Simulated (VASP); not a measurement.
Here is a VASP 6.6.1 calculation.

File INCAR:

```
ALGO = Normal ; EDIFF = 1E-7
ENCUT = 520 ; GGA = CA
ISIF = 2 ; ISMEAR = 0
ISPIN = 2 ; LASPH = T
LCHARG = F ; LDAU = T
LDAUJ = 0 0 ; LDAUL = 2 -1
LDAUPRINT = 1 ; LDAUTYPE = 2
LDAUU = 8 0 ; LMAXMIX = 4
LORBIT = 11 ; LREAL = F
LWAVE = F ; MAGMOM = 0.5 0
NBANDS = 19 ; NELM = 60
NUPDOWN = 0 ; PREC = Accurate
SIGMA = 0.05
```

The input KPOINTS:

```
k-points
0
Gamma
  6 6 6
```

Contents of POSCAR:

```
PtS
1.0
    0.0000000000      2.8954083300      2.8954083300
    2.8954083300      0.0000000000      2.8954083300
    2.8954083300      2.8954083300      0.0000000000
Pt S
1 1
Direct
    0.0000000000      0.0000000000      0.0000000000
    0.2500000000      0.2500000000      0.2500000000
```

Potentials or basis: VASP PAW LDA potentials, release 64 (Pt, S).

Run with:

```bash
$ cat potpaw_LDA.64/Pt/POTCAR potpaw_LDA.64/S/POTCAR > POTCAR
$ mpirun -np 1 vasp_std > vasp.out
```

Predict the pressure.

-22.5 GPa.

Eigenvalues of the final occupation matrices:
| site | spin | trace | eigenvalues |
| --- | --- | --- | --- |
| site 1 d | 1 | 4.48 | 0.86 0.86 0.86 0.95 0.95 |
| site 1 d | 2 | 4.48 | 0.86 0.86 0.86 0.95 0.95 |

Caveat: the total moment is fixed, so each spin has its own Fermi level. The state reached can hang on the start; a lower one may exist.

Time and hardware: the LDA+U single point behind this (2 atoms in its input) took 16 s of wall time on one MPI rank of AMD EPYC 9R45 (Zen 5). The host was shared, so the time is rough.
